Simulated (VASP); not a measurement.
# AlAs (F-43m) in VASP: further runs

One crystal, AlAs, is run at these levels: PBEsol; tasks: relaxation of cell and atoms.

Program: VASP 6.6.1. These are calculated values, not measurements. Logs are shortened: lines on timing, memory, paths and dates and some standing lists are left out, and cuts for length are marked.

### Step 1. The structure

It takes space group F-43m (No. 216, cubic). Conventional cell: a = 5.661 Å, b = 5.661 Å, c = 5.661 Å, α = 90.00°, β = 90.00°, γ = 90.00°. Around Al (site symmetry -43m) lie 4 As at 2.45 Å. Around As (site symmetry -43m) lie 4 Al at 2.45 Å.

The cell was built by a generator and needn't be a form met in nature.

### Step 2. Relaxation of cell and atoms, PBEsol

Contents of INCAR:

```
  PREC = Accurate
  ENCUT = 600
  EDIFF = 1E-6
  ISMEAR = 0
  SIGMA = 0.03
  LREAL = False
  LASPH = True
  NELM = 80
  ALGO = Normal
  ISIF = 3
  LWAVE = False
  LCHARG = False
  GGA = PS
  IBRION = 2
  NSW = 90
  EDIFFG = -0.01
```

Contents of KPOINTS:

```
Automatic mesh
0
Gamma
  10 10 10
```

Contents of POSCAR:

```
AlAs
1.0
    0.0000000000      2.8304000000      2.8304000000
    2.8304000000      0.0000000000      2.8304000000
    2.8304000000      2.8304000000      0.0000000000
Al As
1 1
Direct
    0.0000000000      0.0000000000      0.0000000000
    0.2500000000      0.2500000000      0.2500000000
```

Potentials or basis: VASP PAW PBE potentials, release 64 (Al, As).

Launch:

```
> cat potpaw_PBE.64/Al/POTCAR potpaw_PBE.64/As/POTCAR > POTCAR
> mpirun -np 1 vasp_std > vasp.out
```

OUTCAR:

```text
PREC = Accurate
   ENCUT = 600
   EDIFF = 1E-6
   ISMEAR = 0
   LREAL = False
   LASPH = True
   NELM = 80
   ISIF = 3
   GGA = PS
   IBRION = 2
   NSW = 90
   EDIFFG = -0.01

 ion  position               nearest neighbor table
   1  0.000  0.000  0.000-   2 2.45   2 2.45   2 2.45   2 2.45
   2  0.250  0.250  0.250-   1 2.45   1 2.45   1 2.45   1 2.45

  LATTYP: Found a face centered cubic cell.
 ALAT       =     5.6608000000

  Lattice vectors:

 A1 = (   0.0000000000,   2.8304000000,   2.8304000000)
 A2 = (   2.8304000000,   0.0000000000,   2.8304000000)
 A3 = (   2.8304000000,   2.8304000000,   0.0000000000)

Analysis of symmetry for initial positions (statically):
=====================================================================
 Subroutine PRICEL returns:
 Original cell was already a primitive cell.

 Routine SETGRP: Setting up the symmetry group for a
 face centered cubic supercell.

 Subroutine GETGRP returns: Found 24 space group operations
 (whereof 24 operations were pure point group operations)
 out of a pool of 48 trial point group operations.

The static configuration has the point symmetry T_d .

Analysis of symmetry for dynamics (positions and initial velocities):
=====================================================================
 Subroutine PRICEL returns:
 Original cell was already a primitive cell.

 Routine SETGRP: Setting up the symmetry group for a
 face centered cubic supercell.

 Subroutine GETGRP returns: Found 24 space group operations
 (whereof 24 operations were pure point group operations)
 out of a pool of 48 trial point group operations.

The dynamic configuration has the point symmetry T_d .

 Subroutine INISYM returns: Found 24 space group operations
 (whereof 24 operations are pure point group operations),
 and found     1 'primitive' translations

----------------------------------------------------------------------------------------

                                     Primitive cell

  volume of cell :      45.3496

  direct lattice vectors                    reciprocal lattice vectors
     0.000000000  2.830400000  2.830400000    -0.176653477  0.176653477  0.176653477
     2.830400000  0.000000000  2.830400000     0.176653477 -0.176653477  0.176653477
     2.830400000  2.830400000  0.000000000     0.176653477  0.176653477 -0.176653477

  length of vectors
     4.002790067  4.002790067  4.002790067     0.305972797  0.305972797  0.305972797

  position of ions in fractional coordinates (direct lattice)
     0.000000000  0.000000000  0.000000000
     0.250000000  0.250000000  0.250000000

  ion indices of the primitive-cell ions
   primitive index   ion index
                 1           1
                 2           2

----------------------------------------------------------------------------------------

 KPOINTS: Automatic mesh

Automatic generation of k-mesh.
 Grid dimensions read from file:
 generate k-points for:   10   10   10

 Generating k-lattice:

  Cartesian coordinates                     Fractional coordinates (reciprocal lattice)
    -0.017665348  0.017665348  0.017665348     0.100000000  0.000000000  0.000000000
     0.017665348 -0.017665348  0.017665348     0.000000000  0.100000000  0.000000000
     0.017665348  0.017665348 -0.017665348     0.000000000  0.000000000  0.100000000

  Length of vectors
     0.030597280  0.030597280  0.030597280

  Shift w.r.t. Gamma in fractional coordinates (k-lattice)
     0.000000000  0.000000000  0.000000000

 Subroutine IBZKPT returns following result:
 ===========================================

 Found     47 irreducible k-points:

 Following reciprocal coordinates:
            Coordinates               Weight
  0.000000  0.000000  0.000000      1.000000
  0.100000  0.000000  0.000000      8.000000
  0.200000  0.000000  0.000000      8.000000
  0.300000  0.000000  0.000000      8.000000
  0.400000  0.000000  0.000000      8.000000
  0.500000  0.000000  0.000000      4.000000
[... 16 lines left out ...]
  0.300000  0.300000  0.000000      6.000000
  0.400000  0.300000  0.000000     24.000000
 [... further k-points ...]
   k-points           NKPTS =     47   k-points in BZ     NKDIM =     47   number of bands    NBANDS=      8
   number of dos      NEDOS =    301   number of ions     NIONS =      2
   total plane-waves  NPLWV =  32768
   dimension x,y,z NGX =    32 NGY =   32 NGZ =   32
   dimension x,y,z NGXF=    64 NGYF=   64 NGZF=   64
   ions per type =               1   1
   NGX,Y,Z   is equivalent  to a cutoff of  13.29, 13.29, 13.29 a.u.
   NGXF,Y,Z  is equivalent  to a cutoff of  26.58, 26.58, 26.58 a.u.
 SYSTEM =  unknown system
   PREC   = accura    normal or accurate (medium, high low for compatibility)
   ISTART =      0    job   : 0-new  1-cont  2-samecut
   ICHARG =      2    charge: 1-file 2-atom 10-const
   ISPIN  =      1    spin polarized calculation?
   LNONCOLLINEAR =      F non collinear calculations
   LSORBIT =      F    spin-orbit coupling
   LASPH  =      T    aspherical Exc in radial PAW
   ENCUT  =  600.0 eV  44.10 Ry    6.64 a.u.   7.99  7.99  7.99*2*pi/ulx,y,z
   NELM   =     80;   NELMIN=  2; NELMDL= -5     # of ELM steps
   EDIFF  = 0.1E-05   stopping-criterion for ELM
   LREAL  =      F    real-space projection
   EDIFFG = -.1E-01   stopping-criterion for IOM
   NSW    =     90    number of steps for IOM
   IBRION =      2    ionic relax: 0-MD 1-quasi-New 2-CG
   NFREE  =      1    steps in history (QN), initial steepest desc. (CG)
   ISIF   =      3    stress and relaxation
   ISYM   =      2    0-nonsym 1-usesym 2-fastsym
   POTIM  = 0.5000    time-step for ionic-motion
   TEBEG  =    0.0;   TEEND  =   0.0 temperature during run
   PSTRESS=    0.0 pullay stress
   NELECT =       8.0000    total number of electrons
   NUPDOWN=      -1.0000    fix difference up-down
   EMIN   =  10.00;   EMAX   =-10.00  energy-range for DOS
   EFERMI =   0.00;   METHOD = LEGACY
   ISMEAR =     0;   SIGMA  =   0.03  broadening in eV -4-tet -1-fermi 0-gaus
   EFERMI_NEDOS =   21; number of points for ismear=-14 and -15
   IALGO  =     38    algorithm
   IMIX   =      4    mixing-type and parameters
     AMIX     =   0.40;   BMIX     =  1.00
     AMIX_MAG =   1.60;   BMIX_MAG =  1.00
  volume/ion in A,a.u.               =      22.67       153.02
  Fermi-wavevector in a.u.,A,eV,Ry     =   0.918150  1.735052 11.469706  0.843000
  Thomas-Fermi vector in A             =   2.043199
   LORBIT       =      0    0 simple, 1 ext, 2 COOP (PROOUT), +10 PAW based schemes
   GGA     = PS    functional components
   LHFCALC =     F    Hartree Fock is set to
   AEXX    =    0.0000 exact exchange contribution
   IVDW    =     0    specifies the selected vdW correction
   LEPSILON=     F    determine dielectric tensor
   LRPA    =     F    only Hartree local field effects (RPA)
 conjugate gradient relaxation of ions
 non-spin polarized calculation
 Gauss-broadening in eV      SIGMA  =   0.03
  energy-cutoff  :      600.00
  volume of cell :       45.35
 maximum number of plane-waves:      1528
   NGX = 15   NGY = 15   NGZ = 15

--------------------------------------- Ionic step        1  -------------------------------------------

 number of electron       8.0000001 magnetization

 Free energy of the ion-electron system (eV)
  ---------------------------------------------------
  ext. energy  EPLUGINS =         0.00000000
  ---------------------------------------------------
  free energy    TOTEN  =       -10.06516451 eV

  energy without entropy =      -10.06516451  energy(sigma->0) =      -10.06516451

------------------------ aborting loop because EDIFF is reached ----------------------------------------

  FORCE on cell =-STRESS in cart. coord.  units (eV):
  Direction    XX          YY          ZZ          XY          YZ          ZX
  --------------------------------------------------------------------------------------
  -------------------------------------------------------------------------------------
  Total        0.2330606      0.2330606      0.2330606      0.0000000      0.0000000      0.0000000
  in kB        8.2339071      8.2339071      8.2339071      0.0000000      0.0000000      0.0000000
  external PRESSURE =       8.2339071 kB  Pullay stress =       0.0000000 kB

 VOLUME and BASIS-vectors are now :
 -----------------------------------------------------------------------------
  energy-cutoff  :      600.00
  volume of cell :       45.35
      direct lattice vectors                 reciprocal lattice vectors
     0.000000000  2.830400000  2.830400000    -0.176653477  0.176653477  0.176653477
     2.830400000  0.000000000  2.830400000     0.176653477 -0.176653477  0.176653477
     2.830400000  2.830400000  0.000000000     0.176653477  0.176653477 -0.176653477
[... 37 lines left out ...]
 POSITION                                       TOTAL-FORCE (eV/Angst)
 -----------------------------------------------------------------------------------
      5.69262      5.69262      5.69262        -0.000000      0.000000      0.000000
      1.42316      1.42316      1.42316         0.000000     -0.000000     -0.000000
 -----------------------------------------------------------------------------------
    total drift:                                0.000000      0.000000      0.000000

  FREE ENERGIE OF THE ION-ELECTRON SYSTEM (eV)
  ---------------------------------------------------
  free  energy   TOTEN  =       -10.0661160689 eV

  energy  without entropy=      -10.0661160689  energy(sigma->0) =      -10.06611607

--------------------------------------- Ionic step        3  -------------------------------------------

 number of electron       8.0000001 magnetization

 Free energy of the ion-electron system (eV)
  ---------------------------------------------------
  ext. energy  EPLUGINS =         0.00000000
  ---------------------------------------------------
  free energy    TOTEN  =       -10.06645159 eV

  energy without entropy =      -10.06645159  energy(sigma->0) =      -10.06645159

 E-fermi :   3.8673     XC(G=0):  -9.1532

 val. band max:        3.7071715721   @ k =   0.0000   0.0000   0.0000
 cond. band min:       5.0461897031   @ k =   0.5000   0.5000   0.0000
 fundamental gap:      1.3390181310
 Fermi energy:         3.8672819270

 k-point     1 :       0.0000    0.0000    0.0000
  band No.  band energies     occupation
      1      -8.1178      2.00000
      2       3.7072      2.00000
      3       3.7072      2.00000
      4       3.7072      2.00000
      5       5.6009      0.00000
      6       7.9521      0.00000
      7       7.9521      0.00000
      8       7.9521      0.00000

 k-point     2 :       0.1000    0.0000    0.0000
  band No.  band energies     occupation
      1      -8.0204      2.00000
      2       2.6577      2.00000
      3       3.6004      2.00000
      4       3.6004      2.00000
      5       6.2636      0.00000
      6       8.1365      0.00000
      7       8.1423      0.00000
      8       8.1423      0.00000
[... 221 lines left out ...]
 k-point    23 :       0.3000    0.3000    0.0000
  band No.  band energies     occupation
      1      -7.0536      2.00000
      2      -0.1716      2.00000
      3       2.0861      2.00000
      4       2.0861      2.00000
      5       5.8369      0.00000
      6       6.9166      0.00000
      7      11.2535      0.00000
      8      11.2535      0.00000

 k-point    24 :       0.4000    0.3000    0.0000
  band No.  band energies     occupation
      1      -6.7145      2.00000
      2      -0.8234      2.00000
      3       1.5900      2.00000
      4       1.9095      2.00000
      5       5.7972      0.00000
      6       6.8855      0.00000
      7      11.1636      0.00000
      8      11.6198      0.00000

 [... further k-points ...]
[... 5 lines left out ...]
  --------------------------------------------------------------------------------------
  -------------------------------------------------------------------------------------
  Total        0.0009106      0.0009106      0.0009106      0.0000000      0.0000000     -0.0000000
  in kB        0.0318148      0.0318148      0.0318148      0.0000000      0.0000000     -0.0000000
  external PRESSURE =       0.0318148 kB  Pullay stress =       0.0000000 kB

 VOLUME and BASIS-vectors are now :
 -----------------------------------------------------------------------------
  energy-cutoff  :      600.00
  volume of cell :       45.86
      direct lattice vectors                 reciprocal lattice vectors
    -0.000000000  2.840895635  2.840895635    -0.176000834  0.176000834  0.176000834
     2.840895635 -0.000000000  2.840895635     0.176000834 -0.176000834  0.176000834
     2.840895635  2.840895635  0.000000000     0.176000834  0.176000834 -0.176000834

 POSITION                                       TOTAL-FORCE (eV/Angst)
 -----------------------------------------------------------------------------------
      0.00000      0.00000      0.00000        -0.000000     -0.000000     -0.000000
      1.42045      1.42045      1.42045         0.000000      0.000000      0.000000
 -----------------------------------------------------------------------------------
    total drift:                                0.000000      0.000000      0.000000

  FREE ENERGIE OF THE ION-ELECTRON SYSTEM (eV)
  ---------------------------------------------------
  free  energy   TOTEN  =       -10.0664515902 eV

  energy  without entropy=      -10.0664515902  energy(sigma->0) =      -10.06645159

 reached required accuracy - stopping structural energy minimisation
```

It took 47 s on 1 thread of AMD EPYC 7R43 (Zen 3), shared host; peak memory 0.16 GiB.

Results:

| Property | Result |
| --- | --- |
| Free energy | -10.0665 eV |
| Relaxed volume | 22.93 Å³/atom |
| Relaxed cell | a = 4.018 Å, b = 4.018 Å, c = 4.018 Å, α = 60.00°, β = 60.00°, γ = 60.00° |
| Space group after relaxing (to 0.05 Å) | F-43m (No. 216) |
| Energy gained by relaxing | 0.6 meV/atom |
| Ionic steps | 3 |
| Pressure after relaxing | 0.0 GPa |
| Band gap on the k mesh | 1.34 eV, indirect (least direct gap 1.89 eV) |

The path:
```csv
step,energy change (eV),largest force (eV/Å),pressure (GPa),volume (Å³)
1,0.0000,0.0000,0.82,45.35
2,-0.0010,0.0000,-0.41,46.12
3,-0.0013,0.0000,0.00,45.86
```

Final structure:
```cif
data_structure
_symmetry_space_group_name_H-M 'P 1'
_symmetry_Int_Tables_number 1
_cell_length_a 4.0176
_cell_length_b 4.0176
_cell_length_c 4.0176
_cell_angle_alpha 60.000
_cell_angle_beta 60.000
_cell_angle_gamma 60.000
_cell_volume 45.86
loop_
_atom_site_label
_atom_site_type_symbol
_atom_site_fract_x
_atom_site_fract_y
_atom_site_fract_z
_atom_site_occupancy
Al1 Al 0.00000 0.00000 0.00000 1
As1 As 0.25000 0.25000 0.25000 1
```

Levels at points of the mesh, in eV from the valence-band top:
```csv
k point,band 1,band 2,band 3,band 4,band 5,band 6,band 7,band 8
"(0.00, 0.00, 0.00)",-11.83,0.00,0.00,0.00,1.89,4.24,4.24,4.24
"(0.50, 0.00, 0.00)",-10.42,-5.55,-0.82,-0.82,2.04,4.62,4.62,7.56
"(0.50, 0.50, 0.00)",-9.88,-5.40,-2.16,-2.16,1.34,2.22,10.20,10.20
```

Caveat: the PAW data sets were made with another functional, which shifts forces and pressure a little.

### Step 3. Relaxation of cell and atoms, PBEsol

This run uses another cell than the first one, of 22.93 Å³/atom, 1.011 times its volume.

Edit INCAR of step 2 so:

```diff
@@ -2,3 +2,3 @@
   ENCUT = 600
-  EDIFF = 1E-6
+  EDIFF = 1E-7
   ISMEAR = 0
@@ -15,2 +15,2 @@
   NSW = 90
-  EDIFFG = -0.01
+  EDIFFG = -0.005
```

KPOINTS is that of step 2.

Contents of POSCAR:

```
AlAs                                    
1.0
   -0.0000000000      2.8408956351      2.8408956351
    2.8408956351     -0.0000000000      2.8408956351
    2.8408956351      2.8408956351      0.0000000000
  Al              As            
     1     1
Direct
     0.0000000000000000    0.0000000000000000    0.0000000000000000
     0.2500000000000000    0.2500000000000000    0.2500000000000000
```

Potentials or basis: VASP PAW PBE potentials, release 64 (Al, As).

Launch:

```
> cat potpaw_PBE.64/Al/POTCAR potpaw_PBE.64/As/POTCAR > POTCAR
> mpirun -np 1 vasp_std > vasp.out
```

Wall time 28 s (1 thread of AMD EPYC 7R43 (Zen 3), shared host); peak memory 0.15 GiB.

Results (log left out):

| Property | Result |
| --- | --- |
| Free energy | -10.0665 eV |
| Pressure after relaxing | 0.0 GPa |
| Band gap on the k mesh | 1.34 eV, indirect (least direct gap 1.89 eV) |

Final structure:
```
CELL_PARAMETERS angstrom
0.00000 2.84090 2.84090
2.84090 0.00000 2.84090
2.84090 2.84090 0.00000
ATOMIC_POSITIONS crystal
Al 0.00000 0.00000 0.00000
As 0.25000 0.25000 0.25000
```

Levels at points of the mesh, in eV from the valence-band top:
```csv
k point,band 1,band 2,band 3,band 4,band 5,band 6,band 7,band 8
"(0.00, 0.00, 0.00)",-11.83,0.00,0.00,0.00,1.89,4.25,4.25,4.25
"(0.50, 0.00, 0.00)",-10.42,-5.55,-0.82,-0.82,2.04,4.62,4.62,7.56
"(0.50, 0.50, 0.00)",-9.88,-5.40,-2.16,-2.16,1.34,2.22,10.20,10.20
```

Caveat: the relaxation stopped at its first step, so nothing moved; the PAW data sets were made with another functional, which shifts forces and pressure a little.
